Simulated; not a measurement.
The elements of this relaxed trial crystal are hidden behind letters.

```
lattice vectors (Å)
   3.9294    0.0000    0.0000
  -1.9647    3.4030    0.0000
   0.0000    0.0000    9.6301
fractional positions
X 0.0000 0.0000 0.8768
X 0.3333 0.6667 0.7975
X 0.0000 0.0000 0.1232
X 0.6667 0.3333 0.2025
Z 0.3333 0.6667 0.5461
Z 0.6667 0.3333 0.4539
```

Method: DFT PBE, scalar-relativistic, plane waves, PAW. Settings of the last relaxation (6-atom cell): 420 eV, 12×12×4 k points, Gaussian smearing of 0.02 eV, no spin polarisation.

- Space group: P-3m1 (No. 164)
- Conventional cell: a = 3.929 Å, c = 9.630 Å
- Volume per atom: 21.46 Å³
- Density: 3.32 g/cm³
- Formation energy: +0.017 eV/atom
- Gap on the 12×12×4 mesh of the 6-atom cell: 0.43 eV

Energies are uncorrected and count from the elements' standard states at the same level.

Question: X is a p-block element of period 3 and Z is a p-block element of period 4. Which elements are they?

Answer: X = Si, Z = Ge, so the formula is Si2Ge. Density times volume gives a mean mass of 3.32 × 21.46/1.6605 = 42.9 u per atom, and this set has 42.9 u. Around Si on its first site lie 4 Si at 2.37–2.39 Å; around Si on its second site lie 3 Si at 2.39 Å and 1 Ge at 2.42 Å; around Ge lie 1 Si at 2.42 Å and 3 Ge at 2.44 Å. Other sets within the hints have nearly the same mass, so mass alone doesn't settle it; this one was computed.

Kohn–Sham gaps at this level usually fall short of measured ones. A structure relaxed within its symmetry needn't be a true minimum.

Time and hardware: of two of the runs behind this (PBE cell relaxation; inputs of 6 atoms), the shorter took 5.6 s of wall time and the longer 26 s, on one thread of Intel Xeon 6975P-C (Granite Rapids). Launch command: `dft run input.yaml --threads 1 --pin off --max-ram 2560MiB --backend cpu --events-out ev --progress --plain --runs-dir out`. The hosts were shared, and the program was a development build.
